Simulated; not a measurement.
Input

```yaml
crystal:
  lattice:
    - [0.0, 1.9360622002, 1.9360622002]
    - [1.9360622002, 0.0, 1.9360622002]
    - [1.9360622002, 1.9360622002, 0.0]
  atoms:
    - { symbol: Ir, position: [0.0, 0.0, 0.0] }
hamiltonian:
  xc: pbe
  pseudopotentials:
    kind: paw
    paw:
      Ir: "pseudopotentials/Ir.paw"
basis:
  ecutwfc: 420
  fft_grid_basis: typed
kpoints:
  mp_grid: { grid: [23, 23, 23], shift: [0, 0, 0] }
magnetization:
  spin_polarized: false
scf:
  occupations: { method: fermi_dirac, width: 0.1 }
```

Terminal output

```
Engine: dft, x86_64-unknown-linux-gnu
Pseudopotentials: kind: paw
Pseudopotential: Ir, paw, valence charge 17, recommended cutoff 420 eV (normal) 
Functional definition: PBE
  parameter kappa = 0.804
  parameter beta = 0.06672455060314922
  exchange = pbe_x(kappa = kappa, mu = beta*pi^2/3)
  correlation = pbe_c(beta = beta)
Crystal: 1 atoms, lattice volume = 14.514 Å³
Basis set: ecut = 420 eV, 283 PW (Γ)
Bands: 13, of which v1, the nominal top of the filled ones, is band 9 counted from 1 (8 counted from 0)
Symmetry: 48 space group operations
Space group: Fm-3m (ITA 225), of the structure as read, at distance tolerance 2.4e-5 Å
k-points: 364 of 12167
Non-local potential: Ir, projectors of the file, l = 0: 3, l = 1: 2, l = 2: 2, l = 3: 1
PAW form: soft (Blöchl's): semilocal exchange-correlation on the pseudo side does not see the compensation charge
PAW one-centre angular grid: Ir, 590 points (default); XC on 64 Gauss nodes
Initial density: superposition of atomic densities (neutral atoms: chi_scale 0, normalization atom), corrected by the library's trained network
Initial wavefunctions: pseudopotential atomic-orbital guess
Functional: x = pbe(κ = 0.804, μ = 0.2195149727645171), c = pbe(β = 0.06672455060314922)
SCF iter   1: F=—  HF=-11935.325258 eV  |F-HF|=—  |Δ(HF+E_count)|=         —  Δρ=3.90e-3  dr2=2.84e-4  ethr=1.77e-3  ⟨swp⟩=5.0  Hψ=23701  notcnv=0
SCF iter   2: F=—  HF=-11935.325951 eV  |F-HF|=—  |Δ(HF+E_count)|=   6.93e-4  Δρ=2.03e-3  dr2=8.28e-5  ethr=1.67e-6  ⟨swp⟩=2.5  Hψ=10260  notcnv=0
SCF iter   3: F=—  HF=-11935.326264 eV  |F-HF|=—  |Δ(HF+E_count)|=   3.13e-4  Δρ=4.17e-4  dr2=2.47e-5  ethr=4.87e-7  ⟨swp⟩=2.0  Hψ=6418  notcnv=0
SCF iter   4: F=—  HF=-11935.326256 eV  |F-HF|=—  |Δ(HF+E_count)|=   8.03e-6  Δρ=1.04e-4  dr2=1.27e-6  ethr=1.45e-7  ⟨swp⟩=2.4  Hψ=6450  notcnv=0
SCF iter   5: F=—  HF=-11935.326256 eV  |F-HF|=—  |Δ(HF+E_count)|=   3.85e-7  Δρ=3.43e-5  dr2=1.10e-7  ethr=7.44e-9  ⟨swp⟩=2.1  Hψ=6015  notcnv=0
SCF iter   6: F=-11935.326256 eV  HF=-11935.326256 eV  |F-HF|=4.57e-10  |Δ(HF+E_count)|=   2.58e-8  Δρ=2.21e-6  dr2=6.30e-10  ethr=5.88e-10  ⟨swp⟩=2.0  Hψ=9313  notcnv=0
SCF 1 converged in 6 iterations: F = -11935.326256 eV  dr2 = 6.30e-10
SCF converged after 6 iterations
Free energy (F): -11935.326256 eV
Harris-Foulkes:  -11935.326256 eV  (|F-HF|=4.57e-10)
Internal energy: -11935.296634 eV  (E = F + TS)
E sigma→0 (E₀):  -11935.311445 eV
Entropy (-TS):   -0.029622 eV (-29.622 meV/atom)
Fermi energy:    24.981736 eV
--- Per-component energies (eV) ---
  E_band       = -94.368382
  E_kinetic    = 622.380444
  E_local      = -1093.003882  (includes V_loc(G=0)·N_el)
  E_nonlocal   = 72.524216
  E_hartree    = 417.690720
  E_xc         = -267.817540
  E_vxc        = -299.896337  (∫ρ·V_xc dr)
  E_paw        = -9223.320739  (= ΣΔE_a)
  E_vpaw       = -231.755272  (= ΣTr[D̂ρ^β])
  E_aug_tail   = 0.000054  (compensation charges beyond the density's cutoff)
  E_ewald      = -2463.749906
  E_smearing   = -0.029622  (= −TS)
  E_closure    = 0.000000  (closes the sum)
  Σ components = -11935.326256   (vs F -11935.326256, Δ=0.00e0)
```

The run behind this took 3.8 s on one thread (processor not recorded). The program was a development build.
